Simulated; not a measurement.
Computed with an electronic-structure code, DFT PBE, scalar-relativistic, plane waves, PAW. Settings: cutoff 420 eV, Γ-centred meshes spaced at most about 0.3 Å⁻¹, and about 0.25 Å⁻¹ or finer for metals (2π included), Gaussian smearing. No spin polarisation in the final relaxations.

Temperature and zero-point effects are left out.

Two relaxed structures of GaBTe3:

1. Space group P6/mmm (No. 191), hexagonal, a = 6.223 Å, c = 3.923 Å. Around Ga lie 2 B at 1.96 Å and 12 Te at 3.68 Å; B is surrounded by 2 Ga at 1.96 Å and 6 Te at 3.11 Å; Te has 2 B at 3.11 Å, 4 Te at 3.11 Å, 4 Ga at 3.68 Å and 2 Te at 3.92 Å.

2. Space group P4mm (No. 99), tetragonal, a = 4.580 Å, c = 8.539 Å. Ga has 1 Te at 2.93 Å, 4 Te at 3.27 Å and 1 B at 3.49 Å; B has 1 Te at 2.13 Å, 4 Te at 2.56 Å and 1 Ga at 3.49 Å; Te on a site of symmetry 2mm is surrounded by 2 B at 2.56 Å, 4 Te at 3.24 Å and 2 Ga at 3.27 Å; Te on a site of symmetry 4mm has 1 B at 2.13 Å and 1 Ga at 2.93 Å.

Question: Which is lower in energy, and by how much?

Answer: Cell 2 is lower, by 21 meV/atom. Cell 1 has space group P6/mmm (No. 191), 26.3 Å³/atom and no gap on its mesh; cell 2 has space group P4mm (No. 99), 35.8 Å³/atom and no gap. Counting B or Te atoms around Ga (for each partner element, those within 1.25 times its shortest distance or 1.15 times the sum of covalent radii, where it is the nearest in units of that sum or under 1.3), cell 1 has Ga 2 and cell 2 has Ga 5. Even the lower one lies +0.61 eV/atom against the reference forms of the elements (uncorrected), so neither is stable at this level. Both come from invented guesses. A third cell relaxed alike, in Pm-3m, lies 27 meV/atom below the lower of the two.

No dispersion correction is applied, so the spacing and binding between layers, chains or molecules are poorly described (P6/mmm), and this can change margins and order among such cells. Spin–orbit coupling, which can matter for Te, is left out. Cells relaxed within their symmetry can be saddle points.

Timing: 3 of the runs behind this (PBE cell relaxation; inputs of 5 atoms) took 34 s to 2.9 min of wall time each, on one thread of Intel Xeon Platinum 8488C (Sapphire Rapids). Launch command: `dft run input.yaml --threads 1 --pin off --max-ram 2560MiB --backend cpu --events-out ev --progress --plain --runs-dir out`. The hosts were shared, and the program was a development build.
